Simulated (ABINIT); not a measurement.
Crystal: HfC.

```xyz
2
Lattice="-1.3967 2.4972 1.8473 1.3967 -2.4972 1.8473 1.3967 2.4972 -1.8473" Properties=species:S:1:pos:R:3 pbc="T T T"
Hf    0.0000    0.0000    3.6382
C     0.0000    2.4972    0.6630
```

The cell was built by a generator and needn't be a form met in nature.

Base run:

```yaml
Program: ABINIT 10.8.3 (patched build)
Functional: PBEsol
Potentials_or_basis: PseudoDojo NC SR PBEsol v0.4.1 standard
Cutoff: 1116 eV
k_mesh: 9 × 9 × 9
Occupations: fermi-dirac, width 0.05 eV
Spin: no spin polarisation
```

Its results: band gap on the k mesh 0.52 eV, indirect (least direct gap 0.99 eV); pressure 60.1 GPa; largest force 11.282 eV/Å.

Question: The run is repeated on the same cell with these changes: functional from PBEsol to LDA; potentials or basis from PseudoDojo NC SR PBEsol v0.4.1 standard to JTH PAW LDA v2.0; cutoff from 1116 eV to 517 eV. What comes out?

Answer: Band gap on the k mesh 0.47 eV, indirect (least direct gap 0.95 eV); pressure 55.4 GPa; largest force 11.163 eV/Å.

Caveats: the pressure on the cell as given is tens of GPa; spin-orbit coupling is left out, which moves the levels of the heavy elements; an odd mesh through Γ misses points on the zone boundary, where band edges often lie; forces of over 1 eV/Å show positions far from the minimum, so gaps and moduli don't describe the material at rest; the atomic spheres overlap (some runs).

Wall time of the runs with 2 atoms in the input: LDA single point, 40 s; PBEsol single point, 2.2 min. They ran on one thread of Arm Neoverse V1. Launch command: `abinit run.abi > log 2>&1`. Each time covers all that its run computed. The hosts were shared with other jobs.
